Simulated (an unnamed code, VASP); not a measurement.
Two plane-wave programs on Ag

Contents of INCAR:

```
SYSTEM = Ag
PREC = Accurate
ENCUT = 600
EDIFF = 1E-6
ISMEAR = 0
SIGMA = 0.1
LREAL = .False.
LASPH = .True.
NELM = 80
ALGO = Fast
ISIF = 3
LWAVE = .False.
LCHARG = .False.
GGA = PE
IBRION = 2
NSW = 100
EDIFFG = -0.01
```

The input KPOINTS:

```
regular mesh
0
Gamma
  21 21 12
  0 0 0
```

File POSCAR:

```
Ag
1.0
    2.9719623004      0.0000000000      0.0000000000
   -1.4859811502      2.5737948512      0.0000000000
    0.0000000000      0.0000000000      4.7107619582
Ag
2
Direct
    0.3333333333      0.6666666667      0.7500000000
    0.6666666667      0.3333333333      0.2500000000
```

Input for the unnamed code:

```yaml
crystal:
  lattice:
    - [2.9719623004, 0.0, 0.0]
    - [-1.4859811502, 2.5737948512, 0.0]
    - [0.0, 0.0, 4.7107619582]
  atoms:
    - { symbol: Ag, position: [0.3333333333, 0.6666666667, 0.75] }
    - { symbol: Ag, position: [0.6666666667, 0.3333333333, 0.25] }
basis:
  ecutwfc: 420
kpoints:
  mp_grid: { grid: [21, 21, 12] }
hamiltonian:
  xc: pbe
scf:
  occupations: { method: gaussian, width: 0.1 }
output:
  forces: true
  stress: true
  eigenvalues: true
relax:
  adjacent_minimum: "off"
  f_tol: 0.01
  max_steps: 80
  cell: { stress_tol: 0.05 }
```

Alike in both runs: task relaxation of cell and atoms; functional PBE; k mesh 21 × 21 × 12; occupations gaussian, width 0.1 eV; no spin polarisation.

|  | VASP | unnamed code |
| --- | --- | --- |
| version | VASP 6.6.1 | unnamed code |
| potentials or method | VASP PAW PBE potentials, release 64 (Ag) | scalar-relativistic, plane waves, PAW |
| plane-wave cutoff (eV) | 600 | 420 |
| valence electrons in the cell | 22 | 38 |

|  | VASP | unnamed code | unnamed code less VASP |
| --- | --- | --- | --- |
| gap on the k mesh at the Fermi level, each at its own relaxed structure (eV) | none | none | - |
| relaxed volume (Å³/atom) | 17.85 | 17.87 | +0.022 |
| relaxed cell length with the largest relative difference (Å) | 4.816 | 4.822 | +0.0059 |
| energy change over the relaxation (meV/atom) | -4 | -4 | 0.0 |

A gap of «none» marks a metal or a gap that the smearing closes. The two sets of potentials don't hold the same shells in valence.
